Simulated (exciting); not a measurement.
# NbW (Fm-3m) in exciting: band structure with LDA+TS

Aim: the band structure of NbW with LDA+TS.

Everything below comes from runs of exciting sodium. Logs are shortened: lines on timing, memory, paths and dates and some standing lists are left out, and cuts for length are marked.

## 1. The crystal as given

The structure is cubic, space group Fm-3m (No. 225). The conventional cell has a = 5.359 Å, b = 5.359 Å, c = 5.359 Å, α = 90.00°, β = 90.00°, γ = 90.00°. Nb (site symmetry m-3m) is surrounded by 6 W at 2.68 Å. W (site symmetry m-3m) is surrounded by 6 Nb at 2.68 Å.

The cell was built by a generator and needn't be a form met in nature.

## 2. Band structure, LDA+TS

run_exciting.py reads:

```python
import subprocess
import xml.etree.ElementTree as ET
from ase.io import read
from ase.units import Bohr

atoms = read("POSCAR")
rmt = {'Nb': 2.3, 'W': 2.3}  # bohr
tasks = """
<groundstate do="fromscratch" ngridk="9 9 9" rgkmax="8" gmaxvr="14" lmaxapw="10" lmaxmat="10" lmaxvr="8" xctype="LDA_PW" stype="Fermi Dirac" swidth="0.00036749" nempty="18" ValenceRelativity="iora*" epsengy="1e-05" epspot="1e-05" maxscl="60" outputlevel="high"/>
<properties>
  <bandstructure>
    <plot1d>
      <path steps="60">
        <point coord="0 0 0" label="G"/>
        <point coord="0.5 0 0.5" label="X"/>
        <point coord="0.5 0.25 0.75" label="W"/>
        <point coord="0.375 0.375 0.75" label="K"/>
        <point coord="0 0 0" label="G"/>
        <point coord="0.5 0.5 0.5" label="L"/>
        <point coord="0.625 0.25 0.625" label="U"/>
        <point coord="0.5 0.25 0.75" label="W"/>
        <point coord="0.5 0.5 0.5" label="L"/>
        <point coord="0.375 0.375 0.75" label="K" breakafter="true"/>
        <point coord="0.625 0.25 0.625" label="U"/>
        <point coord="0.5 0 0.5" label="X"/>
      </path>
    </plot1d>
  </bandstructure>
  <dos nwdos="300" winddos="-0.6 0.5" inttype="tetra" ngrdos="100" nsmdos="1" lmirep="true"/>
  <TSvdW/>
</properties>
"""

root = ET.Element("input")
ET.SubElement(root, "title").text = "NbW"
structure = ET.SubElement(root, "structure", speciespath="./", tshift="false")
crystal = ET.SubElement(structure, "crystal", scale="1.0")
for vector in atoms.cell / Bohr:
    ET.SubElement(crystal, "basevect").text = " ".join(f"{x:.12f}" for x in vector)
symbols = atoms.get_chemical_symbols()
for element in dict.fromkeys(symbols):
    species = ET.SubElement(structure, "species", speciesfile=element + ".xml", rmt=str(rmt[element]))
    for symbol, position in zip(symbols, atoms.get_scaled_positions(wrap=False)):
        if symbol == element:
            ET.SubElement(species, "atom", coord=" ".join(f"{x:.12f}" for x in position))
root.extend(ET.fromstring("<tasks>" + tasks + "</tasks>"))
ET.indent(root)
ET.ElementTree(root).write("input.xml")
subprocess.run(["exciting_smp"], check=True)
```

POSCAR reads:

```
NbW
1.0
    0.0000000000      2.6793400000      2.6793400000
    2.6793400000      0.0000000000      2.6793400000
    2.6793400000      2.6793400000      0.0000000000
Nb W
1 1
Direct
    0.0000000000      0.0000000000      0.0000000000
    0.5000000000      0.5000000000      0.5000000000
```

Potentials or basis: all-electron LAPW+lo, shipped species files, valence relativity iora*.

Launch:

```bash
> OMP_NUM_THREADS=1 python run_exciting.py
```

The program printed:

```text
================================================================================
EXCITING SODIUM started
[... 10 lines left out ...]

 Lattice vectors (cartesian) :
      0.0000000000      5.0632187980      5.0632187980
      5.0632187980      0.0000000000      5.0632187980
      5.0632187980      5.0632187980      0.0000000000

 Reciprocal lattice vectors (cartesian) :
     -0.6204734140      0.6204734140      0.6204734140
      0.6204734140     -0.6204734140      0.6204734140
      0.6204734140      0.6204734140     -0.6204734140

 Unit cell volume                           :     259.6032235152
 Brillouin zone volume                      :       0.9554974321

 Species :    1 (Nb)
     parameters loaded from                 :    Nb.xml
     name                                   :    niobium
     nuclear charge                         :     -41.00000000
     electronic charge                      :      41.00000000
     atomic mass                            :  169357.97030000
     muffin-tin radius                      :       2.30000000
     # of radial points in muffin-tin       :     400

     atomic positions (lattice) :
       1 :   0.00000000  0.00000000  0.00000000

 Species :    2 (W)
     parameters loaded from                 :    W.xml
     name                                   :    tungsten
     nuclear charge                         :     -74.00000000
     electronic charge                      :      74.00000000
     atomic mass                            :  335119.81910000
     muffin-tin radius                      :       2.30000000
     # of radial points in muffin-tin       :     450

     atomic positions (lattice) :
       1 :   0.50000000  0.50000000  0.50000000

 Total number of atoms per unit cell        :       2

 Spin treatment                             :    spin-unpolarised

 Number of Bravais lattice symmetries       :      48
 Number of crystal symmetries               :      48

 k-point grid                               :       9    9    9
 Total number of k-points                   :      35
 k-point set is reduced with crystal symmetries

 R^MT_min * |G+k|_max (rgkmax)              :       8.00000000
 Species with R^MT_min                      :       1 (Nb)
 Maximum |G+k| for APW functions            :       3.47826087
 Maximum |G| for potential and density      :      14.00000000
 Polynomial order for pseudochg. density    :       9

 G-vector grid sizes                        :      32    32    32
 Total number of G-vectors                  :   12039

 Maximum angular momentum used for
     APW functions                          :      10
     computing H and O matrix elements      :      10
     potential and density                  :       8
     inner part of muffin-tin               :       2

 Total nuclear charge                       :    -115.00000000
 Total electronic charge                    :     115.00000000
 Total core charge                          :      74.00000000
 Total valence charge                       :      41.00000000

 Effective Wigner radius, r_s               :       0.81378162

 Number of empty states                     :      18
 Total number of valence states             :      39

 Maximum Hamiltonian size                   :     232
 Maximum number of plane-waves              :     192
 Total number of local-orbitals             :      40

 Exchange-correlation type                  :       3
     Perdew-Wang, Phys. Rev. B 45, 13244 (1992)

 Smearing scheme                            :    Fermi-Dirac
 Smearing width                             :       0.00036749

 Using multisecant Broyden potential mixing
[... 6 lines left out ...]
* Groundstate module started                                                   *
********************************************************************************
 Output level for this task is set to high

++++++++++++++++++++++++++++++++++++++++++++++++++++++++++++++++++++++++++++++++
[... 5 lines left out ...]
+ SCF iteration number :    1                                                  +
++++++++++++++++++++++++++++++++++++++++++++++++++++++++++++++++++++++++++++++++
 Total energy                               :    -19960.83738100
 _______________________________________________________________
 Fermi energy                               :         0.42153235
 Kinetic energy                             :     22153.04620390
 Coulomb energy                             :    -41683.33622859
 Exchange energy                            :      -419.09133832
 Correlation energy                         :       -11.45601799
 Sum of eigenvalues                         :    -12143.92679324
 Effective potential energy                 :    -34296.97299715
 Coulomb potential energy                   :    -33725.69237631
 xc potential energy                        :      -571.28062084
 Hartree energy                             :      6329.95781887
 Electron-nuclear energy                    :    -46385.60801405
 Nuclear-nuclear energy                     :     -1627.68603341
 Madelung energy                            :    -24820.49004043
 Core-electron kinetic energy               :         0.00000000

 DOS at Fermi energy (states/Ha/cell)       :        45.51736590

 Electron charges :
     core                                   :        74.00000000
     core leakage                           :         0.00001504
     valence                                :        41.00000000
     interstitial                           :         5.35341050
     charge in muffin-tin spheres :
                  atom     1    Nb          :        37.93408973
                  atom     2     W          :        71.71249977
     total charge in muffin-tins            :       109.64658950
     total charge                           :       115.00000000

++++++++++++++++++++++++++++++++++++++++++++++++++++++++++++++++++++++++++++++++
+ SCF iteration number :    2                                                  +
++++++++++++++++++++++++++++++++++++++++++++++++++++++++++++++++++++++++++++++++
 Total energy                               :    -19960.09221722
 _______________________________________________________________
 Fermi energy                               :         0.42168846
 Kinetic energy                             :     22156.25147118
 Coulomb energy                             :    -41685.69405137
 Exchange energy                            :      -419.19170420
 Correlation energy                         :       -11.45793284
 Sum of eigenvalues                         :    -12146.86637003
 Effective potential energy                 :    -34303.11784121
 Coulomb potential energy                   :    -33731.70141207
 xc potential energy                        :      -571.41642914
 Hartree energy                             :      6326.30660589
 Electron-nuclear energy                    :    -46384.31462385
 Nuclear-nuclear energy                     :     -1627.68603341
 Madelung energy                            :    -24819.84334533
 Core-electron kinetic energy               :         0.00000000
[... 425 lines left out ...]
++++++++++++++++++++++++++++++++++++++++++++++++++++++++++++++++++++++++++++++++
+ SCF iteration number :   14                                                  +
++++++++++++++++++++++++++++++++++++++++++++++++++++++++++++++++++++++++++++++++
 Total energy                               :    -19973.07671872
 _______________________________________________________________
 Fermi energy                               :         0.40524356
 Kinetic energy                             :     22146.85920038
 Coulomb energy                             :    -41689.09037970
 Exchange energy                            :      -419.38236216
 Correlation energy                         :       -11.46317723
 Sum of eigenvalues                         :    -12151.79727937
 Effective potential energy                 :    -34298.65647975
 Coulomb potential energy                   :    -33726.98035650
 xc potential energy                        :      -571.67612326
 Hartree energy                             :      6334.42398980
 Electron-nuclear energy                    :    -46395.82833609
 Nuclear-nuclear energy                     :     -1627.68603341
 Madelung energy                            :    -24825.60020145
 Core-electron kinetic energy               :         0.00000000

 DOS at Fermi energy (states/Ha/cell)       :        72.52086466

 Electron charges :
     core                                   :        74.00000000
     core leakage                           :         0.00001433
     valence                                :        41.00000000
     interstitial                           :         5.16503526
     charge in muffin-tin spheres :
                  atom     1    Nb          :        38.49016757
                  atom     2     W          :        71.34479717
     total charge in muffin-tins            :       109.83496474
     total charge                           :       115.00000000

 RMS change in effective potential (target) :  0.757255E-09  ( 0.100000E-04)
 Absolute change in total energy   (target) :  0.609860E-06  ( 0.100000E-04)
 Charge distance                   (target) :  0.199142E-09  ( 0.100000E-04)

++++++++++++++++++++++++++++++++++++++++++++++++++++++++++++++++++++++++++++++++
| Convergency criteria checked for the last 2 iterations                       +
| Convergence targets achieved. Performing final SCF iteration                 +
++++++++++++++++++++++++++++++++++++++++++++++++++++++++++++++++++++++++++++++++
 Total energy                               :    -19973.07671887
 _______________________________________________________________
 Fermi energy                               :         0.40524356
 Kinetic energy                             :     22146.85920029
 Coulomb energy                             :    -41689.09037976
 Exchange energy                            :      -419.38236216
 Correlation energy                         :       -11.46317723
 Sum of eigenvalues                         :    -12151.79727943
 Effective potential energy                 :    -34298.65647972
 Coulomb potential energy                   :    -33726.98035646
 xc potential energy                        :      -571.67612326
 Hartree energy                             :      6334.42398989
 Electron-nuclear energy                    :    -46395.82833625
 Nuclear-nuclear energy                     :     -1627.68603341
 Madelung energy                            :    -24825.60020153
 Core-electron kinetic energy               :         0.00000000

 DOS at Fermi energy (states/Ha/cell)       :        72.52086499

 Electron charges :
     core                                   :        74.00000000
     core leakage                           :         0.00001433
     valence                                :        41.00000000
     interstitial                           :         5.16503526
     charge in muffin-tin spheres :
                  atom     1    Nb          :        38.49016757
                  atom     2     W          :        71.34479717
     total charge in muffin-tins            :       109.83496474
     total charge                           :       115.00000000

++++++++++++++++++++++++++++++++++++++++++++++++++++++++++++++++++++++++++++++++
[... 9 lines left out ...]
| EXCITING SODIUM stopped                                                      =
================================================================================
```

It took 90 s on 1 thread of Intel Xeon Platinum 8488C (Sapphire Rapids), shared host; peak memory 0.13 GiB.

What came out:

```
Band gap on the k mesh                            : none (metal or under the smearing width)
All electrons inside the program's atomic spheres : Nb 38.49; W 71.34 (radii Nb 2.3, W 2.3 bohr)
Dispersion energy per atom                        : -0.967 eV
```

Levels at the corners of the path, in eV from the Fermi level:
| point | band 17 | band 18 | band 19 | band 20 | band 21 | band 22 | band 23 | band 24 |
| --- | --- | --- | --- | --- | --- | --- | --- | --- |
| Γ | -3.45 | -3.45 | -3.10 | -3.10 | -3.10 | 4.93 | 4.93 | 4.93 |
| X | -3.81 | -2.54 | -1.83 | 0.11 | 1.29 | 1.29 | 2.27 | 2.27 |
| W | -3.05 | -2.96 | -2.31 | -0.12 | 0.38 | 1.42 | 2.09 | 3.42 |
| K | -2.85 | -2.07 | -1.69 | -1.66 | 0.41 | 2.28 | 2.53 | 2.81 |
| Γ | -3.45 | -3.45 | -3.10 | -3.10 | -3.10 | 4.93 | 4.93 | 4.93 |
| L | -2.87 | -0.60 | -0.60 | -0.29 | -0.29 | 0.98 | 0.98 | 1.60 |
| U | -2.85 | -2.07 | -1.69 | -1.66 | 0.41 | 2.28 | 2.53 | 2.81 |
| W | -3.05 | -2.96 | -2.31 | -0.12 | 0.38 | 1.42 | 2.09 | 3.42 |
| L | -2.87 | -0.60 | -0.60 | -0.29 | -0.29 | 0.98 | 0.98 | 1.60 |
| K | -2.85 | -2.07 | -1.69 | -1.66 | 0.41 | 2.28 | 2.53 | 2.81 |
| U | -2.85 | -2.07 | -1.69 | -1.66 | 0.41 | 2.28 | 2.53 | 2.81 |
| X | -3.81 | -2.54 | -1.83 | 0.11 | 1.29 | 1.29 | 2.27 | 2.27 |

States per cell in windows of 0.5 eV (zero at the Fermi level; states under -8 eV left out):
| from (eV) | total | W2 d | Nb1 d | W2 p | W2 s | Nb1 p | Nb1 s |
| --- | --- | --- | --- | --- | --- | --- | --- |
| -8.0 | 0.00 | 0.00 | 0.00 | 0.00 | 0.00 | 0.00 | 0.00 |
| -7.5 | 0.00 | 0.00 | 0.00 | 0.00 | 0.00 | 0.00 | 0.00 |
| -7.0 | 0.03 | 0.00 | 0.00 | 0.00 | 0.01 | 0.00 | 0.00 |
| -6.5 | 0.07 | 0.00 | 0.00 | 0.00 | 0.01 | 0.00 | 0.01 |
| -6.0 | 0.11 | 0.00 | 0.00 | 0.00 | 0.02 | 0.00 | 0.01 |
| -5.5 | 0.15 | 0.00 | 0.00 | 0.00 | 0.02 | 0.00 | 0.01 |
| -5.0 | 0.26 | 0.02 | 0.02 | 0.00 | 0.03 | 0.00 | 0.02 |
| -4.5 | 0.58 | 0.09 | 0.08 | 0.00 | 0.04 | 0.01 | 0.02 |
| -4.0 | 1.11 | 0.20 | 0.18 | 0.01 | 0.07 | 0.02 | 0.02 |
| -3.5 | 1.41 | 0.31 | 0.31 | 0.02 | 0.06 | 0.02 | 0.02 |
| -3.0 | 1.02 | 0.28 | 0.27 | 0.01 | 0.02 | 0.01 | 0.01 |
| -2.5 | 1.49 | 0.51 | 0.40 | 0.01 | 0.01 | 0.01 | 0.02 |
| -2.0 | 1.27 | 0.44 | 0.31 | 0.01 | 0.01 | 0.01 | 0.03 |
| -1.5 | 1.50 | 0.51 | 0.33 | 0.02 | 0.02 | 0.03 | 0.02 |
| -1.0 | 1.41 | 0.44 | 0.31 | 0.03 | 0.02 | 0.04 | 0.01 |
| -0.5 | 0.63 | 0.22 | 0.14 | 0.01 | 0.01 | 0.02 | 0.00 |
| 0.0 | 0.74 | 0.31 | 0.17 | 0.01 | 0.00 | 0.01 | 0.00 |
| 0.5 | 1.15 | 0.47 | 0.27 | 0.02 | 0.01 | 0.02 | 0.01 |
| 1.0 | 1.01 | 0.41 | 0.26 | 0.02 | 0.01 | 0.01 | 0.00 |
| 1.5 | 1.15 | 0.31 | 0.46 | 0.02 | 0.01 | 0.01 | 0.00 |
| 2.0 | 1.27 | 0.34 | 0.54 | 0.02 | 0.02 | 0.01 | 0.01 |
| 2.5 | 1.60 | 0.50 | 0.63 | 0.03 | 0.02 | 0.02 | 0.01 |
| 3.0 | 1.27 | 0.37 | 0.51 | 0.03 | 0.01 | 0.02 | 0.01 |
| 3.5 | 1.07 | 0.32 | 0.42 | 0.03 | 0.01 | 0.02 | 0.01 |
| 4.0 | 0.91 | 0.27 | 0.35 | 0.03 | 0.01 | 0.02 | 0.01 |
| 4.5 | 0.89 | 0.23 | 0.32 | 0.03 | 0.01 | 0.03 | 0.01 |
| 5.0 | 0.48 | 0.10 | 0.15 | 0.03 | 0.00 | 0.03 | 0.01 |
| 5.5 | 0.31 | 0.05 | 0.08 | 0.02 | 0.00 | 0.02 | 0.00 |
| 6.0 | 0.25 | 0.04 | 0.06 | 0.02 | 0.00 | 0.02 | 0.00 |
| 6.5 | 0.21 | 0.04 | 0.05 | 0.02 | 0.00 | 0.01 | 0.00 |
| 7.0 | 0.17 | 0.03 | 0.04 | 0.01 | 0.00 | 0.01 | 0.00 |
| 7.5 | 0.16 | 0.02 | 0.03 | 0.01 | 0.00 | 0.01 | 0.00 |

Caveat: the dispersion energy is computed afterwards and isn't part of the total energy; spin-orbit coupling is left out, which moves the levels of the heavy elements.

## 3. The reference run

An earlier run on the cell as given: functional PBEsol; potentials or basis all-electron LAPW+lo, shipped species files, valence relativity iora*; rgkmax 9; k mesh 9 × 9 × 9; occupations fermi-dirac, width 0.05 eV; no spin polarisation.

- Band gap on the k mesh: none (metal or under the smearing width)
- All electrons inside the program's atomic spheres: Nb 38.49; W 71.33 (radii Nb 2.3, W 2.3 bohr)
